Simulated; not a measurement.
Method: DFT PBE, scalar-relativistic, plane waves, PAW. Settings: cutoff 420 eV, Γ-centred meshes spaced at most about 0.3 Å⁻¹, and about 0.25 Å⁻¹ or finer for metals (2π included), Gaussian smearing. No spin polarisation.

All energies are static (0 K, no zero-point motion).

Compare these two cells of Al₂H, each relaxed at this level.

1.

```yaml
crystal:
  lattice:
    - [4.67892, -2.12910, 0.00000]
    - [4.67892, 2.12910, 0.00000]
    - [0.00000, 0.00000, 4.08959]
  atoms:
    - { symbol: Al, position: [0.85751, 0.44111, 0.25000] }
    - { symbol: Al, position: [0.55889, 0.14249, 0.25000] }
    - { symbol: Al, position: [0.44111, 0.85751, 0.75000] }
    - { symbol: Al, position: [0.14249, 0.55889, 0.75000] }
    - { symbol: H, position: [0.03739, 0.96261, 0.75000] }
    - { symbol: H, position: [0.96261, 0.03739, 0.25000] }
```

2.

```yaml
crystal:
  lattice:
    - [2.78126, 0.00000, 0.00000]
    - [0.00000, 4.84071, 0.00000]
    - [0.00000, 0.00000, 5.71337]
  atoms:
    - { symbol: Al, position: [0.50000, 0.00000, 0.42688] }
    - { symbol: Al, position: [0.50000, 0.50000, 0.03671] }
    - { symbol: Al, position: [0.00000, 0.00000, 0.96329] }
    - { symbol: Al, position: [0.00000, 0.50000, 0.57312] }
    - { symbol: H, position: [0.50000, 0.00000, 0.75079] }
    - { symbol: H, position: [0.00000, 0.50000, 0.24921] }
```

Question: Which would you expect to be lower, and how large is the difference?

Answer: Cell 2 is lower, by 53 meV/atom. Cell 1 has space group Cmcm (No. 63), 13.6 Å³/atom and no gap on its mesh; cell 2 has space group Pmmn (No. 59), 12.8 Å³/atom and no gap. Counting H atoms around Al (those within 1.25 times the shortest such distance or 1.15 times the sum of covalent radii; a slash parts the counts of unlike sites), cell 1 has Al 1 and cell 2 has Al 1/2. The denser one is the lower, and pressure would at first widen the difference. Even the lower one lies +0.20 eV/atom against the reference forms of the elements (uncorrected), so neither is stable at this level. Origin: cell 1, invented; cell 2, invented, then shaken at random and relaxed again.

With hydrogen, zero-point motion can shift such differences by 10 meV/atom or more. Cells relaxed within their symmetry can be saddle points.
